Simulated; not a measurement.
The calculation used an electronic-structure code, DFT PBE, scalar-relativistic, plane waves, PAW. All cells share a 420 eV cutoff and Γ-centred k meshes spaced at most about 0.3 Å⁻¹ (about 0.25 or finer for metals, 2π included). No spin polarisation.

Each guess is relaxed in cell and atoms at zero pressure, on a coarse mesh first where it starts far from rest and then on a converged one. The steps can't lower the symmetry of the start, but it can rise. Energies are static (0 K, no zero-point motion).

Two unrelaxed guesses for LaNb2O2:

A.

```xyz
5
Lattice="4.0374 0.0000 0.0000 0.0000 4.0374 0.0000 0.0000 0.0000 5.4766" Properties=species:S:1:pos:R:3 pbc="T T T"
La    0.0000    0.0000    0.0000
Nb    0.0000    2.0187    2.7383
Nb    2.0187    0.0000    2.7383
O     2.0187    2.0187    1.3144
O     2.0187    2.0187    4.1622
```

B.

```xyz
5
Lattice="4.0698 0.0000 0.0000 -2.0349 3.5245 0.0000 0.0000 0.0000 6.4540" Properties=species:S:1:pos:R:3 pbc="T T T"
La    0.0000    0.0000    0.0000
Nb    0.0000    2.3497    1.6890
Nb    2.0349    1.1748    4.7650
O     0.0000    2.3497    4.1512
O     2.0349    1.1748    2.3028
```

Task: Do they relax into the same structure? If not, which is lower?

Result: No. B ends lower, by 0.48 eV/atom. A: P4/mmm at 17.9 Å³/atom → P4/mmm at 15.8 Å³/atom; B: P-3m1 at 18.5 Å³/atom → P-3m1 at 14.6 Å³/atom. Counting O atoms around La and Nb (those within 1.25 times the shortest such distance or 1.15 times the sum of covalent radii, 1.27 where that leaves under three), the end of A has La 8, Nb 4 and the end of B has La 6, Nb 3. End of A. Conventional cell: a = 3.773 Å, c = 5.551 Å. La is surrounded by 8 O at 3.07 Å and 8 Nb at 3.36 Å; Nb has 4 O at 2.27 Å, 4 Nb at 2.67 Å and 4 La at 3.36 Å; around O lie 4 Nb at 2.27 Å, 1 O at 2.53 Å, 1 O at 3.02 Å and 4 La at 3.07 Å. End of B. Conventional cell: a = 3.145 Å, c = 8.538 Å. La is surrounded by 6 O at 2.55 Å, 6 La at 3.15 Å and 6 Nb at 3.56 Å; Nb is surrounded by 3 O at 2.22 Å, 9 Nb at 3.02–3.15 Å and 3 La at 3.56 Å; around O lie 3 Nb at 2.22 Å and 3 La at 2.55 Å.

Ends held by symmetry can be saddle points. In P-3m1, P4/mmm an odd number of electrons in the primitive cell allows no gap without spin; a larger cell or a magnetic state could open one. A magnetic state wasn't ruled out in cells without spin, among them P-3m1, P4/mmm.
